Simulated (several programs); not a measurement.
# What each method gives for CsCl (zincblende)

CsCl built on the zincblende prototype, relaxed with r2SCAN in the unnamed code, was computed with several methods. It is cubic, F-43m (No. 216); a = 7.811 Å in the conventional setting, 59.58 Å³ an atom. Cs has 4 Cl at 3.38 Å; Cl has 4 Cs at 3.38 Å. The structure was generated, not taken from experiment, and needn't be the ground state; spin polarisation is off.

```cif
data_structure
_symmetry_space_group_name_H-M 'P 1'
_symmetry_Int_Tables_number 1
_cell_length_a 5.5234
_cell_length_b 5.5234
_cell_length_c 5.5234
_cell_angle_alpha 60.000
_cell_angle_beta 60.000
_cell_angle_gamma 60.000
_cell_volume 119.15
loop_
_atom_site_label
_atom_site_type_symbol
_atom_site_fract_x
_atom_site_fract_y
_atom_site_fract_z
_atom_site_occupancy
Cs1 Cs 0.00000 0.00000 0.00000 1
Cl1 Cl 0.25000 0.25000 0.25000 1
```

Gaps and times are for a single point on this cell; volume and bulk modulus come from each method's own relaxation or energy curve at fixed shape. Times are rough, from shared hosts (Arm Neoverse V1; NVIDIA H100 80GB HBM3), and each method has its own mesh and cell size. PM6 (MOPAC), PM7 (MOPAC), GFN1-xTB (tblite), GFN2-xTB (tblite) treat a cluster of cells at its zone centre, which samples few k points: where these miss a band edge, the gap comes out too large for that reason alone. Gaps from k meshes are read at a limited set of points (mesh, symmetry points, PBE's band edges), so each method's own least gap may be somewhat smaller. Force fields have no electrons; where one was fitted to this phase, its volume and modulus reflect the fit. xTB and the PM methods were fitted mostly to molecules, and can miss a solid's gap by electronvolts. Minimal bases can be far off for gaps. Times of the plane-wave ladder aren't listed, since it ran on unlike processors and cards. GLLB-SC's gap includes the derivative discontinuity. G0W0 is at finite bands, cutoff and mesh. d marks a direct gap, i an indirect one (no mark: not told apart), a dash a value that wasn't computed or didn't pass its checks.

```json
{"method": "ffield.eim (LAMMPS)", "kind": "force field", "gap (eV)": "–", "own volume (Å³/atom)": "–", "bulk modulus (GPa)": "–", "atoms computed": "2", "processor time": "–"}
{"method": "PM7 (MOPAC)", "kind": "semi-empirical", "gap (eV)": "9.77", "own volume (Å³/atom)": "–", "bulk modulus (GPa)": "–", "atoms computed": "cluster", "processor time": "–"}
{"method": "PM6 (MOPAC)", "kind": "semi-empirical", "gap (eV)": "11.31", "own volume (Å³/atom)": "–", "bulk modulus (GPa)": "–", "atoms computed": "cluster", "processor time": "–"}
{"method": "light PBE (260 eV and a coarse mesh)", "kind": "light plane-wave", "gap (eV)": "4.32 i", "own volume (Å³/atom)": "–", "bulk modulus (GPa)": "–", "atoms computed": "2", "processor time": "0.83 s"}
{"method": "GFN1-xTB (tblite)", "kind": "tight binding", "gap (eV)": "2.02", "own volume (Å³/atom)": "–", "bulk modulus (GPa)": "–", "atoms computed": "cluster", "processor time": "–"}
{"method": "GFN2-xTB (tblite)", "kind": "tight binding", "gap (eV)": "3.21", "own volume (Å³/atom)": "–", "bulk modulus (GPa)": "–", "atoms computed": "cluster", "processor time": "–"}
{"method": "PBE", "kind": "semilocal", "gap (eV)": "4.33 i", "own volume (Å³/atom)": "59.77", "bulk modulus (GPa)": "8", "atoms computed": "2", "processor time": "–"}
{"method": "PBE/SZV (CP2K)", "kind": "small basis", "gap (eV)": "2.29 i", "own volume (Å³/atom)": "64.00", "bulk modulus (GPa)": "9", "atoms computed": "2", "processor time": "–"}
{"method": "r2SCAN", "kind": "semilocal", "gap (eV)": "4.93 i", "own volume (Å³/atom)": "59.58", "bulk modulus (GPa)": "9", "atoms computed": "2", "processor time": "–"}
{"method": "PBE/DZVP (CP2K)", "kind": "small basis", "gap (eV)": "4.24 i", "own volume (Å³/atom)": "59.49", "bulk modulus (GPa)": "10", "atoms computed": "2", "processor time": "–"}
{"method": "GLLB-SC (GPAW)", "kind": "model potential", "gap (eV)": "9.90", "own volume (Å³/atom)": "–", "bulk modulus (GPa)": "–", "atoms computed": "2", "processor time": "–"}
{"method": "PBE/single zeta (GPAW)", "kind": "small basis", "gap (eV)": "4.18 i", "own volume (Å³/atom)": "–", "bulk modulus (GPa)": "–", "atoms computed": "2", "processor time": "–"}
{"method": "G0W0@r2SCAN (180 eV screening cutoff)", "kind": "many-body", "gap (eV)": "7.47", "own volume (Å³/atom)": "–", "bulk modulus (GPa)": "–", "atoms computed": "2", "processor time": "–"}
{"method": "G0W0@PBE (260 eV screening cutoff)", "kind": "many-body", "gap (eV)": "7.22", "own volume (Å³/atom)": "–", "bulk modulus (GPa)": "–", "atoms computed": "2", "processor time": "–"}
```

Against r2SCAN (4.93 eV) and with closed or daggered gaps left aside, the nearest gap at the points sampled is that of PBE (-0.60 eV) and the farthest that of PM6 (MOPAC) (+6.38 eV). r2SCAN is only a yardstick of convenience: semilocal gaps usually lie below measured ones, which GLLB-SC and hybrids aim to mend.

Volumes against r2SCAN's: PBE +0.3 %, PBE/SZV (CP2K) +7.4 %, PBE/DZVP (CP2K) -0.1 %.

Relaxed on its own, the cell leaves this structure with ffield.eim (LAMMPS), so no volume is listed.

Spin-orbit coupling is left out.
